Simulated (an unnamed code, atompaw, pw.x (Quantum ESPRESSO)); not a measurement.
## Equation-of-state test of one PAW (atompaw) potential (Mg (Z = 12))

magnesium (Mg), PAW, made with atompaw 4.2.0.5 (PBEsol, scalar-relativistic). Core [Ne], reference 3s2 3p0. Waves: 3s (bound): rc 2.85 bohr; 3s channel at 0.05 Ry: rc 2.85 bohr; 3p (bound, empty): rc 2.85 bohr; 3p channel at 0.25 Ry: rc 2.85 bohr; 3d channel at 0.3 Ry: rc 2.85 bohr; 3d channel at 2.45 Ry: rc 2.00 bohr. Local part: ultrasoft scheme with l = 3 at -0.5 Ry, radius 2.15 bohr. Core correction: smooth core density matched at 2.60 bohr. Augmentation charge: sinc compensation charge, radius 2.70 bohr; PAW radius 2.85 bohr; waves and projectors: custom rrkj gramschmidtortho.

Atomic tests: cutoffs needed: 6 Ry and 6 Ry (the cutoffs (Ry, on a coarse ladder) from which the occupation-weighted sum of valence levels, in a spherical-Bessel basis at the reference potential, stays within 10 and 1 mRy of its value at 400 Ry); ghost test: no extra level below or beside the all-electron valence levels (s, p, d, f tested) (spherical-Bessel basis up to 400 Ry, 20 bohr box); lowest eigenvalue of the overlap operator: 0.46 (s channel).

Crystal test: fcc Mg in pw.x 7.5, no spin, 13³ k-points, Fermi–Dirac smearing 0.01 Ry, cutoffs 40/400 Ry. The reference is all-electron LAPW (unnamed code) with the same functional, mesh and smearing; V0 and B0 come from Birch–Murnaghan fits to the pressures at five volumes. Errors are pseudo minus all-electron; Δ is the rms difference of the E(V) curves that follow from these fits, minima aligned, over ±6 % about the mean V0. Mesh and smearing are coarse, so the numbers serve the comparison and aren't converged zero-temperature values; the lattice is a test structure that the element need not adopt.

| V (Å³/atom) | P all-electron (GPa) | P pseudo (GPa) |
| --- | --- | --- |
| 21.593 | 2.02 | 2.11 |
| 22.161 | 0.93 | 1.00 |
| 22.729 | -0.03 | 0.02 |
| 23.297 | -0.89 | -0.85 |
| 23.865 | -1.64 | -1.61 |

All-electron: a0 = 4.495 Å (V0 = 22.71 Å³/atom), B0 = 36.4 GPa.

Pseudopotential: mean pressure error (GPa): +0.05; a0 (Å): 4.497; a0 error (%): +0.05; B0 error (%): +1.0; Δ (meV/atom): 0.3.

Task: At the middle volume, how do free energy and pressure move when the wave cutoff is lowered (ecutrho held at 400 Ry)?

Result:

```
cutoff (Ry)  shift of F (meV/atom)  shift of P (GPa)
         18                   +0.4             -0.00
         24                   +0.1             +0.00
         32                   +0.0             +0.00
```

The run at the middle volume (84 k-points, 7 iterations) took about 6.5 s on one core of a shared host (Intel(R) Xeon(R) 6975P-C, 192 threads, 378 GiB, load 86).
